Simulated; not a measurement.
Method: DFT PBE, scalar-relativistic, plane waves, PAW. Settings: cutoff 420 eV, Γ-centred meshes spaced at most about 0.3 Å⁻¹, and about 0.25 Å⁻¹ or finer for metals (2π included), Gaussian smearing. No spin polarisation.

Temperature and zero-point effects are left out.

Question: Order these relaxed structures of Ca4Au by energy, lowest first, with the energy over the lowest of them.
A.

```cif
data_structure
_symmetry_space_group_name_H-M 'P6/mmm'
_symmetry_Int_Tables_number 191
_cell_length_a 5.5527
_cell_length_b 5.5527
_cell_length_c 6.8304
_cell_angle_alpha 90.000
_cell_angle_beta 90.000
_cell_angle_gamma 120.000
_cell_volume 182.38
loop_
_atom_site_label
_atom_site_type_symbol
_atom_site_symmetry_multiplicity
_atom_site_Wyckoff_symbol
_atom_site_fract_x
_atom_site_fract_y
_atom_site_fract_z
_atom_site_occupancy
Ca1 Ca 4 h 0.33333 0.66667 0.76398 1
Au1 Au 1 a 0.00000 0.00000 0.00000 1
```

B.

```cif
data_structure
_symmetry_space_group_name_H-M 'Im-3m'
_symmetry_Int_Tables_number 229
_cell_length_a 7.1763
_cell_length_b 7.1763
_cell_length_c 7.1763
_cell_angle_alpha 90.000
_cell_angle_beta 90.000
_cell_angle_gamma 90.000
_cell_volume 369.57
loop_
_atom_site_label
_atom_site_type_symbol
_atom_site_symmetry_multiplicity
_atom_site_Wyckoff_symbol
_atom_site_fract_x
_atom_site_fract_y
_atom_site_fract_z
_atom_site_occupancy
Ca1 Ca 8 c 0.25000 0.25000 0.75000 1
Au1 Au 2 a 0.00000 0.00000 0.00000 1
```

C.

```cif
data_structure
_symmetry_space_group_name_H-M 'Immm'
_symmetry_Int_Tables_number 71
_cell_length_a 3.6821
_cell_length_b 7.1712
_cell_length_c 13.8730
_cell_angle_alpha 90.000
_cell_angle_beta 90.000
_cell_angle_gamma 90.000
_cell_volume 366.31
loop_
_atom_site_label
_atom_site_type_symbol
_atom_site_symmetry_multiplicity
_atom_site_Wyckoff_symbol
_atom_site_fract_x
_atom_site_fract_y
_atom_site_fract_z
_atom_site_occupancy
Ca1 Ca 8 l 0.50000 0.24372 0.87127 1
Au1 Au 2 a 0.00000 0.00000 0.00000 1
```

Answer: C (0 meV/atom), B (33 meV/atom), A (527 meV/atom). Forms: C Immm; B Im-3m; A P6/mmm. Counting all near atoms (those within 1.25 times the shortest distance at each site; a plus sign parts nearer from farther groups): C has Ca 2+7, Au 8+2; B has Ca 2+6, Au 8; A has Ca 4+4, Au 12. All come from invented guesses. The lowest form computed isn't among them: it has space group Pm-3m (No. 221), 39.1 Å³/atom and lies 99 meV/atom below the best shown.

These runs have no spin–orbit coupling, which can matter for Au. Cells relaxed within their symmetry can be saddle points. Some structure types and database cells were kept out of the candidates from the start, so a known form may be missing.
